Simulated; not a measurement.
Level of theory: DFT PBE, scalar-relativistic, plane waves, PAW. Several structures of Ga2GeO2 were relaxed, and the powder pattern of one of them was computed from 10° to 70° in 2θ (λ = 1.5406 Å; lines under 1 % are left out).

Cu Kα1 powder pattern (kinematic, no thermal factors).
| 2θ (°) | relative intensity |
| --- | --- |
| 15.74 | 1 |
| 22.33 | 23 |
| 25.22 | 38 |
| 31.78 | 14 |
| 35.65 | 100 |
| 37.61 | 38 |
| 39.78 | 7 |
| 41.00 | 10 |
| 43.02 | 51 |
| 45.57 | 8 |
| 46.09 | 13 |
| 51.31 | 10 |
| 51.79 | 6 |
| 55.44 | 3 |
| 59.16 | 15 |
| 62.05 | 40 |
| 62.95 | 10 |
| 63.78 | 3 |
| 64.46 | 20 |
| 66.41 | 15 |
| 66.82 | 4 |

Task: Which structure gives it?
A.

```cif
data_structure
_symmetry_space_group_name_H-M 'P4mm'
_symmetry_Int_Tables_number 99
_cell_length_a 3.8166
_cell_length_b 3.8166
_cell_length_c 5.7715
_cell_angle_alpha 90.000
_cell_angle_beta 90.000
_cell_angle_gamma 90.000
_cell_volume 84.07
loop_
_atom_site_label
_atom_site_type_symbol
_atom_site_symmetry_multiplicity
_atom_site_Wyckoff_symbol
_atom_site_fract_x
_atom_site_fract_y
_atom_site_fract_z
_atom_site_occupancy
Ga1 Ga 2 c 0.50000 0.00000 0.15799 1
Ge1 Ge 1 b 0.50000 0.50000 0.69481 1
O1 O 2 c 0.50000 0.00000 0.82745 1
```

B.

```cif
data_structure
_symmetry_space_group_name_H-M 'P4_2/mmc'
_symmetry_Int_Tables_number 131
_cell_length_a 5.6263
_cell_length_b 5.6263
_cell_length_c 4.5287
_cell_angle_alpha 90.000
_cell_angle_beta 90.000
_cell_angle_gamma 90.000
_cell_volume 143.36
loop_
_atom_site_label
_atom_site_type_symbol
_atom_site_symmetry_multiplicity
_atom_site_Wyckoff_symbol
_atom_site_fract_x
_atom_site_fract_y
_atom_site_fract_z
_atom_site_occupancy
Ga1 Ga 4 k 0.50000 0.23134 0.00000 1
Ge1 Ge 2 e 0.00000 0.00000 0.75000 1
O1 O 4 m 0.27002 0.50000 0.00000 1
```

C.

```cif
data_structure
_symmetry_space_group_name_H-M 'P-3m1'
_symmetry_Int_Tables_number 164
_cell_length_a 3.1807
_cell_length_b 3.1807
_cell_length_c 8.6570
_cell_angle_alpha 90.000
_cell_angle_beta 90.000
_cell_angle_gamma 120.000
_cell_volume 75.85
loop_
_atom_site_label
_atom_site_type_symbol
_atom_site_symmetry_multiplicity
_atom_site_Wyckoff_symbol
_atom_site_fract_x
_atom_site_fract_y
_atom_site_fract_z
_atom_site_occupancy
Ga1 Ga 2 d 0.66667 0.33333 0.16752 1
Ge1 Ge 1 b 0.00000 0.00000 0.50000 1
O1 O 2 d 0.33333 0.66667 0.32675 1
```

Result: B. Its strongest line, at 2θ = 35.65°, has d = λ/(2 sin θ) = 2.516 Å and is the (2 1 0) reflection of the conventional P4_2/mmc cell with a = 5.626 Å, c = 4.529 Å. The others have their strongest lines at 36.7° (A); 38.7° (C).

The cells needn't be stable.
